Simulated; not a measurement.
YAu2:

```
Y Au
1.0
     4.24998    0.00000    0.00000
     0.00000    4.24998    0.00000
     0.00000    0.00000    4.21099
Y Au
1 2
Direct
  0.00000 0.00000 0.00000
  0.00000 0.50000 0.50000
  0.50000 0.00000 0.50000
```

The cell was built by a generator and needn't be a form met in nature.

| Item | Value |
| --- | --- |
| Program | unnamed code |
| Task | relaxation of cell and atoms |
| Functional | LDA |
| Potentials or basis | built-in PAW |
| Cutoff | 420 eV (not typed: the program's choice for these potentials) |
| k mesh | 6 × 6 × 6 |
| Occupations | fermi-dirac, width 0.05 eV |
| Spin | no spin polarisation |

At the start: volume 25.35 Å³/atom.

**Question.** How do energy, volume and symmetry change on relaxing?

**Answer.** It ends after 7 steps and the volume is 23.06 Å³/atom (-9.0 %); space group P4/mmm (No. 123, to 0.05 Å).

The path:
```tsv
step	energy change (eV)	largest force (eV/Å)	volume (Å³)
1	0.0000	0.0000	76.06
2	-0.0719	0.0000	65.78
3	-0.1453	0.0000	70.18
4	-0.1489	0.0000	69.55
5	-0.1507	0.0000	69.17
6	-0.1507	0.0000	69.18
7	-0.1499	0.0000	69.18
```

Final structure:
```
Y Au
1.0
     4.05228    0.00000    0.00000
     0.00000    4.05228    0.00000
     0.00000    0.00000    4.21306
Y Au
1 2
Direct
  0.00000 0.00000 0.00000
  0.00000 0.50000 0.50000
  0.50000 0.00000 0.50000
```

Caveat: the plane-wave basis is chosen anew once the cell has moved, so the energies of steps on either side of that aren't comparable; the PAW data sets come from PBE, with cores solved anew for the run's functional, which leaves a small shift of forces and pressure.

The LDA cell relaxation behind this (3 atoms in its input) took 19 s (wall time) on 2 threads of Arm Neoverse V1, with a peak memory of 0.38 GiB. Launch command: `dft run input.yaml --threads 2 --pin off --max-ram 5632MiB --backend cpu --events-out ev --progress --plain --runs-dir out`. The host was shared, and the program was a development build.
